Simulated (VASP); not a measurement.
Here is a VASP 6.6.1 calculation.

INCAR

```
PREC = Accurate ; ENCUT = 520
EDIFF = 1E-6 ; ISMEAR = 0
SIGMA = 0.02 ; LREAL = F
LASPH = T ; NELM = 80
ALGO = Normal ; ISIF = 2
LWAVE = F ; LCHARG = T
GGA = PE ; IVDW = 12
LELF = T ; LVHAR = T
NBANDS = 19
```

The input KPOINTS:

```
Automatic mesh
0
Gamma
  6 6 6
```

The input POSCAR:

```
CaF2
1.0
    3.5855338763      0.0000000000      0.0000000000
   -1.7927669381      3.1051634230      0.0000000000
    0.0000000000      0.0000000000      4.3060887785
Ca F
1 2
Direct
    0.0000000000      0.0000000000      0.0000000000
    0.3333333333      0.6666666667      0.7766058516
    0.6666666667      0.3333333333      0.2233941484
```

Potentials or basis: VASP PAW PBE potentials, release 64 (Ca_sv, F).

The run is started by

```sh
$ cat potpaw_PBE.64/Ca_sv/POTCAR potpaw_PBE.64/F/POTCAR > POTCAR
$ mpirun -np 1 vasp_std > vasp.out
```

Problem. Predict the largest force.

Solution. 0.040 eV/Å.

Problem. Estimate the band gap on the k mesh.

Solution. 6.57 eV, direct.

Problem. What does it give for the dispersion energy per atom?

Solution. -0.132 eV.

Problem. Predict the pressure.

Solution. 0.3 GPa.

Stress tensor (GPa, compression positive):
```
 0.48  0.00  0.00
 0.00  0.48  0.00
 0.00  0.00 -0.01
```

A k mesh can miss the band edges.

Timing: the PBE+D3(BJ) single point behind this (3 atoms in its input) took 12 s of wall time on one MPI rank of AMD EPYC 9R45 (Zen 5). The host was shared, so the time is rough.
